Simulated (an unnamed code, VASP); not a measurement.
# NaS2: VASP beside the unnamed code

```
Na S
1.0
     3.67219    0.00000    0.00000
     0.00000    3.67219    0.00000
     0.00000    0.00000    4.52263
Na S
1 2
Direct
  0.50000 0.50000 0.50000
  0.00000 0.50000 0.00000
  0.50000 0.00000 0.00000
```

Alike in both runs: functional PBE; k mesh 12 × 12 × 10; occupations gaussian, width 0.1 eV; no spin polarisation.

The unnamed code relaxed the structure, and its values are those at the end. VASP's run is a single point on that final structure, the one shown.

|  | VASP | unnamed code |
| --- | --- | --- |
| version | VASP 6.6.1 | unnamed code |
| potentials or method | VASP PAW PBE potentials, release 64 (Na_pv, S) | scalar-relativistic, plane waves, PAW |
| plane-wave cutoff (eV) | 520 | 420 |
| valence electrons in the cell | 19 | 21 |

The unnamed code gave:

| Quantity | Value |
| --- | --- |
| gap on the k mesh at the Fermi level (eV) | none |
| pressure (GPa) | 0.0 |

**Question.** What did VASP give for the same quantities?

**Answer.** gap on the k mesh at the Fermi level (eV): none; pressure (GPa): -0.1.

A gap of «none» marks a metal or a gap that the smearing closes. The functional is the same, so the differences come from potentials, cutoffs and numerics. The two sets of potentials don't hold the same shells in valence.

Cost of the runs:

|  | VASP | unnamed code |
| --- | --- | --- |
| wall time | not given | 35 s |
| run on | 1 core | 1 thread |
| processor | Intel Xeon 6975P-C (Granite Rapids) | Arm Neoverse V1 |
| launch command | `mpirun -np 1 vasp_std > vasp.out` | `dft run input.yaml --threads 1 --pin off --max-ram 2048MiB --backend cpu --events-out ev --progress --plain --runs-dir out` |

Each run was timed once on a shared host, so it is rough. The unnamed code's time covers its whole relaxation, of 4 steps. The unnamed code was a development build.
